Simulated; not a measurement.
The elements of this relaxed trial crystal are hidden behind letters.

```
lattice vectors (Å)
   2.1078    1.2169    6.2437
  -2.1078    1.2169    6.2437
   0.0000   -2.4339    6.2437
fractional positions
X 0.4248 0.4248 0.4248
X 0.5752 0.5752 0.5752
X 0.0000 0.0000 0.0000
Z 0.7172 0.7172 0.7172
Z 0.2828 0.2828 0.2828
Z 0.1405 0.1405 0.1405
Z 0.8595 0.8595 0.8595
```

These are results of an electronic-structure code, DFT PBE, scalar-relativistic, plane waves, PAW, not measurements. Cutoff 420 eV, Γ-centred 12×12×12 mesh (7-atom cell), Gaussian smearing of 0.10 eV, no spin polarisation.

* Space group: R-3m (No. 166)
* Conventional cell: a = 4.216 Å, c = 18.731 Å
* Volume per atom: 13.73 Å³
* Density: 8.38 g/cm³
* Energy over the elements: −0.44 eV/atom
* Gap on the 12×12×12 mesh of the 7-atom cell: 0 eV (a metal)

Energies are uncorrected and count from the elements' standard states at the same level.

Task: X is a p-block element of period 3 and Z is a d-block element of period 5. Which elements are they?

Result: X = Al, Z = Ru, so the formula is Al3Ru4. Density times volume gives a mean mass of 8.38 × 13.73/1.6605 = 69.3 u per atom, and this set has 69.3 u. Around Al on a site of symmetry 3m lie 7 Ru at 2.55–2.66 Å, 4 Al at 2.82–2.98 Å and 3 Ru at 3.09 Å; around Al on a site of symmetry -3m lie 8 Ru at 2.61–2.63 Å and 6 Al at 2.98 Å; Ru on its first site is surrounded by 7 Al at 2.55–2.66 Å, 1 Ru at 2.67 Å and 6 Ru at 2.96–3.08 Å; 1 more site not described. Other sets within the hints have nearly the same mass, so mass alone doesn't settle it; this one was computed.

A later test with randomly moved atoms came back to the same energy, though modes that don't fit the test's cell weren't probed. Another cell of the same search, in I4/mmm, lies 83 meV/atom lower, so this cell isn't the stable form at this level.

Wall times with 7 atoms in the input, where recorded: PBE single point, 25 s; PBE cell relaxation (3 runs), 17 s to 4.2 min each. They ran on one thread of Arm Neoverse V2. Launch command: `dft run input.yaml --threads 1 --pin off --max-ram 2560MiB --backend cpu --events-out ev --progress --plain --runs-dir out`. The times give a sense of scale, and aren't a controlled comparison. The hosts were shared, so the times are rough. The program was a development build.
